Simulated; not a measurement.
# CsH: a single-point run

The task is a single-point run on CsH. The structure is shown as the input types it. The cell is built on a prototype (zincblende) and needn't be the phase found in nature.

Computed with an electronic-structure code (density functional or hybrid calculation with the settings of its input, plane waves (as first typed), unless a step's input says otherwise).

2 further runs of the same task are left out: 1 for a known fault of the program, 1 that didn't finish.

## (1) The structure to begin with

Symmetry: F-43m, No. 216, cubic system. The conventional cell has a = 6.990 Å, b = 6.990 Å, c = 6.990 Å, α = 90.00°, β = 90.00°, γ = 90.00°. Cs (site symmetry -43m) is surrounded by 4 H at 3.03 Å. H (site symmetry -43m) is surrounded by 4 Cs at 3.03 Å.

Structure file:

```cif
data_structure
_symmetry_space_group_name_H-M 'F-43m'
_symmetry_Int_Tables_number 216
_cell_length_a 6.9903
_cell_length_b 6.9903
_cell_length_c 6.9903
_cell_angle_alpha 90.000
_cell_angle_beta 90.000
_cell_angle_gamma 90.000
_cell_volume 341.58
loop_
_atom_site_label
_atom_site_type_symbol
_atom_site_symmetry_multiplicity
_atom_site_Wyckoff_symbol
_atom_site_fract_x
_atom_site_fract_y
_atom_site_fract_z
_atom_site_occupancy
Cs1 Cs 4 a 0.00000 0.00000 0.00000 1
H1 H 4 d 0.25000 0.25000 0.75000 1
```

## (2) Running it

input.yaml

```yaml
crystal:
  lattice:
    - [0.0, 3.4951746506, 3.4951746506]
    - [3.4951746506, 0.0, 3.4951746506]
    - [3.4951746506, 3.4951746506, 0.0]
  atoms:
    - { symbol: Cs, position: [0.0, 0.0, 0.0] }
    - { symbol: H, position: [0.25, 0.25, 0.25] }
kpoints:
  mp_grid: { grid: [4, 4, 4] }
hamiltonian:
  xc: pbe
scf:
  occupations: { method: fixed }
  n_extra_bands: 4
  max_iter: 61
output:
  forces: true
  stress: true
  eigenvalues: true
basis:
  ecutwfc: 120
```

On the command line:

```console
> dft run input.yaml --threads 4 --pin off --max-ram 3686MiB --backend cpu --events-out ev --progress --plain --runs-dir out
```

What happens when this is run?

The program finished normally, with warnings (cutoff below recommended). Its log warns: «basis.ecutwfc = 120 eV is below the records' recommended 420 eV ...»

The suspect setting: basis.ecutwfc is 120. The cutoff lies far under what these potentials need. The potentials' recommended cutoff is 420 eV.

The test: delete basis.ecutwfc (the default then holds).

Cost: of two timed runs behind this (inputs of 2 atoms), the shorter needed 0.23 s of wall time and the longer 0.46 s, on 4 threads (processor not recorded). For example: PBE single point, 0.46 s. The program was a development build.
